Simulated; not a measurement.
**6 guesses for Sn₂H and where they end**

Computed with DFT PBE, scalar-relativistic, plane waves, PAW. Settings: cutoff 420 eV, Γ-centred meshes spaced at most about 0.3 Å⁻¹, and about 0.25 Å⁻¹ or finer for metals (2π included), Gaussian smearing. No spin polarisation in the final relaxations.

Each guess was relaxed in cell and atoms at zero pressure, within the symmetry of its start. These are static total energies at zero pressure. Coordination counts H atoms around Sn (those within 1.25 times the shortest such distance or 1.15 times the sum of covalent radii; the shortest distance is added where it is long for a bond; a slash parts the counts of unlike sites).

```tsv
guess	made from	start group	V start (Å³/atom)	end group	V end (Å³/atom)	coordination at the end	gap on mesh (eV)	E over the lowest end (meV/atom)
1	random cell	P6/mmm	23.0	P6/mmm	21.7	Sn 6/6 from 3.6 Å/12+12 from 6.4 Å	0	74
2	TcB2 type	P6_3/mmc	17.5	P6_3/mmc (anti-2H molybdenite)	19.8	Sn 3 from 2.5 Å	0	48
3	Hg2Rh type	P4/mmm	19.6	P4/mmm	20.3	Sn 4 from 2.7 Å	0	133
4	Mn2Ge type	P6_3/mmc	18.3	P6_3/mmc	20.3	Sn 3/6 from 3.4 Å	0	0
5	FeSi2 type	P4/mmm	18.9	?	?	?	?	?
6	K2S type	Fm-3m	22.6	Fm-3m (anti-fluorite)	20.5	Sn 4 from 2.7 Å	0	148
```

Guess 5 as it starts:

```
Sn H
1.0
     3.09373    0.00000    0.00000
     0.00000    3.09373    0.00000
     0.00000    0.00000    5.91083
Sn H
2 1
Direct
  0.50000 0.50000 0.27000
  0.50000 0.50000 0.73000
  0.00000 0.00000 0.00000
```

Q: Predict the end of this guess and its energy over the lowest end.

A: It ends in space group P4/mmm (No. 123), with a = 3.157 Å, c = 6.144 Å, 20.4 Å³/atom and no gap. It lies 149 meV/atom over the lowest end, within the noise of guess 6 and so the highest of the set. Counting H atoms around Sn, this end has Sn 4 from 2.7 Å and the lowest (guess 4) has Sn 3/6 from 3.4 Å.

```
Sn H
1.0
     3.15693    0.00000    0.00000
     0.00000    3.15693    0.00000
     0.00000    0.00000    6.14386
Sn H
2 1
Direct
  0.50000 0.50000 0.24303
  0.50000 0.50000 0.75697
  0.00000 0.00000 0.00000
```

Energies over the elements count from the elements' standard structures at the same level (H₂ as a molecule), with no fitted energy shifts. The references include grey tin.

Q: Is the lowest end bound against the elements?

A: No: its formation energy is +0.34 eV/atom. The separate elements lie lower, so it is unstable against them.

For metals, differences of a few meV/atom aren't resolved. A magnetic state wasn't ruled out in cells without spin, among them P4/mmm at 20.3 Å³/atom, Fm-3m, P4/mmm at 20.4 Å³/atom. With hydrogen, zero-point motion can shift formation energies by some tens of meV/atom. Cells relaxed within their symmetry can be saddle points. A lower structure may well exist outside this small set. Some structure types and database cells were kept out of the candidates from the start, so a known form may be missing.

Cost: 6 of the runs behind this (PBE cell relaxation; inputs of 3 to 6 atoms) needed 15 s to 12 min of wall time each (median 93 s), on one thread of Intel Xeon at 2.7 GHz. Launch command: `dft run input.yaml --threads 1 --pin off --max-ram 2560MiB --backend cpu --events-out ev --progress --plain --runs-dir out`. The hosts were shared, so the times are rough. The program was a development build.
